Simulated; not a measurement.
# zincblende-structured LuSb

Method: PBE, scalar-relativistic; no spin polarisation; PAW, 420 eV, Γ-centred 10×10×10 mesh, 0.05 eV Gaussian smearing. The datasets are the program's generated set soft_2.

```yaml
crystal:
  lattice:
    - [0.00000, 3.42149, 3.42149]
    - [3.42149, 0.00000, 3.42149]
    - [3.42149, 3.42149, 0.00000]
  atoms:
    - { symbol: Lu, position: [0.00000, 0.00000, 0.00000] }
    - { symbol: Sb, position: [0.25000, 0.25000, 0.25000] }
```

This is a trial structure: such lanthanide and actinide compounds mostly take the rock-salt structure.

Cell and atoms are those of this level's equilibrium.

Elastic constants come from the stress of slightly strained cells with relaxed atoms, in GPa, Voigt order xx, yy, zz, yz, xz, xy in the Cartesian frame of the vectors above.

```
43.0 37.0 37.0  0.0  0.0  0.0
37.0 43.0 37.0  0.0  0.0  0.0
37.0 37.0 43.0  0.0  0.0  0.0
 0.0  0.0  0.0  8.0  0.0  0.0
 0.0  0.0  0.0  0.0  8.0  0.0
 0.0  0.0  0.0  0.0  0.0  8.0
```

Is the crystal mechanically stable, and what are its polycrystalline moduli?

Stable against homogeneous strain: the smallest eigenvalue of the tensor is 6.0 GPa. Hill averages: K = 39 GPa, G = 5.4 GPa, E = 15.5 GPa, ν = 0.43.

For a cubic crystal three numbers say it all: C11 = 43.0, C12 = 37.0, C44 = 8.0 GPa. K = (C11 + 2C12)/3 = 39.0 GPa. The two shear moduli are C44 and C′ = (C11 − C12)/2 = 3.0 GPa, so Zener's ratio C44/C′ is 2.64: the crystal is stiffest along ⟨111⟩ and softest along ⟨100⟩. The Cauchy pressure C12 − C44 is 29 GPa; pair forces would make it zero if every atom sat on a centre of inversion, which isn't so here, so internal relaxation also enters.

The equation of state, an independent route, gives B0 = 39 GPa, against 39 GPa here.

Run time: 2.6 min on 2 threads of Arm Neoverse V2, on a shared host, peak memory 0.64 GiB.

For elements this heavy, spin–orbit coupling would shift levels and gaps; it isn't included here.
